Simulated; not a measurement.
The calculation used an electronic-structure code, DFT PBE, scalar-relativistic, plane waves, PAW. Settings: cutoff 420 eV, Γ-centred meshes spaced at most about 0.3 Å⁻¹, and about 0.25 Å⁻¹ or finer for metals (2π included), Gaussian smearing. No spin polarisation.

These are static total energies at zero pressure.

Two forms of Zr2Br were relaxed alike.

A.

```yaml
crystal:
  lattice:
    - [3.31841, 0.00000, 0.00000]
    - [0.00000, 3.31841, 0.00000]
    - [0.00000, 0.00000, 6.75256]
  atoms:
    - { symbol: Zr, position: [0.00000, 0.50000, 0.35127] }
    - { symbol: Zr, position: [0.50000, 0.00000, 0.64873] }
    - { symbol: Br, position: [0.00000, 0.00000, 0.00000] }
```

B.

```yaml
crystal:
  lattice:
    - [3.25518, 0.00000, 0.00000]
    - [0.00000, 3.25518, 0.00000]
    - [0.00000, 0.00000, 6.40499]
  atoms:
    - { symbol: Zr, position: [0.50000, 0.50000, 0.27665] }
    - { symbol: Zr, position: [0.50000, 0.50000, 0.72335] }
    - { symbol: Br, position: [0.00000, 0.00000, 0.00000] }
```

Problem. Which form is favoured at zero pressure, and by what margin per atom?

Solution. A is lower, by 0.65 eV/atom. A has space group P-4m2 (No. 115), 24.8 Å³/atom and no gap on its mesh; B has space group P4/mmm (No. 123), 22.6 Å³/atom and no gap. Counting Br atoms around Zr (those within 1.25 times the shortest such distance or 1.15 times the sum of covalent radii), A has Zr 2 and B has Zr 4. The lower one is the more open, so pressure narrows the difference. In A, Zr has 2 Br at 2.89 Å, 4 Zr at 3.09 Å and 4 Zr at 3.32 Å; Br has 4 Zr at 2.89 Å and 4 Br at 3.32 Å. In B, around Zr lie 1 Zr at 2.86 Å, 4 Br at 2.90 Å, 4 Zr at 3.26 Å and 1 Zr at 3.54 Å; Br has 8 Zr at 2.90 Å and 4 Br at 3.26 Å. Both come from invented guesses.

In P-4m2, P4/mmm an odd number of electrons in the primitive cell allows no gap without spin; a larger cell or a magnetic state could open one. A magnetic state wasn't ruled out in cells without spin, among them P-4m2, P4/mmm. Cells relaxed within their symmetry can be saddle points.
